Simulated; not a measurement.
The elements of this relaxed trial crystal are hidden behind letters.

```
lattice vectors (Å)
   0.0000    2.1073   10.1546
   1.6502    0.0000   10.1546
   1.6502    2.1073    0.0000
fractional positions
X 0.7088 0.7088 0.2912
X 0.2912 0.2912 0.7088
Z 0.8873 0.8873 0.1127
Z 0.5000 0.5000 0.5000
Z 0.1127 0.1127 0.8873
```

Method: DFT PBE, scalar-relativistic, plane waves, PAW. The final run on the 5-atom cell used 420 eV, a Γ-centred 14×14×14 mesh, 0.10 eV smearing and collinear spin.

```
Space group                                 : Fmmm (No. 69)
Conventional cell                           : a = 3.300 Å, b = 4.215 Å, c = 20.309 Å
Volume per atom                             : 14.12 Å³
Density                                     : 15.74 g/cm³
Formation energy                            : +0.16 eV/atom
Gap on the 14×14×14 mesh of the 5-atom cell : 0 eV (a metal)
Net moment per atom                         : 0.50 μB
```

Energies are uncorrected and count from the elements' standard states at the same level.

Task: X is a d-block element of period 4 and Z is a d-block element of period 6. Which elements are they?

Result: X = Co, Z = W, so the formula is Co2W3. Density times volume gives a mean mass of 15.74 × 14.12/1.6605 = 133.8 u per atom, and this set has 133.9 u. Co is surrounded by 2 Co at 2.35 Å, 2 W at 2.56 Å, 6 Co at 2.68–2.69 Å and 2 W at 2.87 Å; W on a site of symmetry mm2 is surrounded by 2 Co at 2.56 Å, 6 W at 2.68–2.82 Å, 2 Co at 2.87 Å, 2 W at 3.11 Å and 2 W at 3.30 Å; around W on a site of symmetry mmm lie 8 W at 2.68–2.82 Å, 4 W at 3.11 Å and 2 W at 3.30 Å. Other sets within the hints have nearly the same mass, so mass alone doesn't settle it; this one was computed.

These runs have no spin–orbit coupling, which can matter for W. The magnetic state reached may not be the lowest. A structure relaxed within its symmetry needn't be a true minimum.

Wall time of the runs with 5 atoms in the input, where recorded: PBE single point, 4.1 s; PBE cell relaxation (2 runs), 21 s to 2.7 min each. They ran on 4 threads of AMD EPYC 9R45 (Zen 5). Launch command: `dft run input.yaml --threads 4 --pin off --max-ram 8192MiB --backend cpu --events-out ev --progress --plain --runs-dir out`. The times give a sense of scale, and aren't a controlled comparison. The hosts were shared with other jobs. The program was a development build.
